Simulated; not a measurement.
**SnSe: the cell at several levels of theory**

One table from this session's results is given with a row withheld; the runs are named, their logs left out.

Program: an electronic-structure code. PAW datasets, plane waves, zero pressure. The cell comes from a prototype generator: it can be a known phase or a hypothetical one. Spin polarisation is off.

**Starting point**

In-plane lattice: a = 4.651 Å, b = 3.876 Å, γ = 90.0°; thickness between the outer nuclei 2.58 Å. Sn has 3 Se at 2.42–2.69 Å; Se has 3 Sn at 2.42–2.69 Å.

As a file:

```xyz
4
Lattice="4.6509 0.0000 0.0000 0.0000 3.8757 0.0000 0.0000 0.0000 19.0000" Properties=species:S:1:pos:R:3 pbc="T T F"
Sn    0.4651    0.0000   10.7919
Se    2.3254    1.9379   10.5852
Sn    2.7905    1.9379    8.2081
Se    0.0000    0.0000    8.4148
```
Periodic in the plane only; c spans the vacuum.

The first run:

File input.yaml:

```yaml
crystal:
  lattice:
    - [4.65089877, 0.0, 0.0]
    - [0.0, 3.875748975, 0.0]
    - [0.0, 0.0, 19.0]
  atoms:
    - { symbol: Sn, position: [0.1, 0.0, 0.5679955961] }
    - { symbol: Se, position: [0.5, 0.5, 0.5571163007] }
    - { symbol: Sn, position: [0.6, 0.5, 0.4320044039] }
    - { symbol: Se, position: [0.0, 0.0, 0.4428836993] }
  periodic: [true, true, false]
kpoints:
  mp_grid: { grid: [6, 6, 1] }
hamiltonian:
  xc: pbe
scf:
  occupations: { method: fermi_dirac, width: 0.02 }
relax:
  f_tol: 0.005
  cell: {}
```

Steps of the session up to this table: Relaxing with PBE; Relaxation with r2SCAN; Relaxing with PBEsol; LDA: cell and atoms; Relaxation with HSE06.

One of the session's tables, all rows but one given; the rest of the session is left out.

```
 level  a (Å)  b (Å)  area (Å²/atom)
   PBE      ?      ?               ?
r2SCAN  4.606  4.161           4.791
PBEsol  4.231  4.233           4.478
   LDA  4.188  4.192           4.389
 HSE06  4.442  4.225           4.692
```

Estimate the missing values for PBE.

The run gave: a (Å): 4.397; b (Å): 4.294; area (Å²/atom): 4.720. In the column «a (Å)» it lies between PBEsol (4.231) and HSE06 (4.442).

The area runs from LDA (least) to r2SCAN (most), a spread of 9.2 %, or 4.5 % in length if all axes shared it alike. LDA's area lies 7.0 % below PBE's. The meshes differ: PBE 6×6×1, r2SCAN 6×6×1, PBEsol 6×6×1, LDA 6×6×1, HSE06 4×4×1.

Limits of these values: Warnings in the runs' records: band table not solved further, slab cell height set, xc potential rough in thin density.

Wall time of the runs with 4 atoms in the input: PBE relaxation, 29 s; r2SCAN relaxation, 36 s; PBEsol relaxation, 64 s; LDA relaxation, 74 s; HSE06 relaxation, 5.7 min. They ran on one NVIDIA H100 GPU, with 2 threads of AMD EPYC 7R13 (Zen 3). Each time covers all that its run computed. The hosts were shared, so the times are rough. The program was a development build.
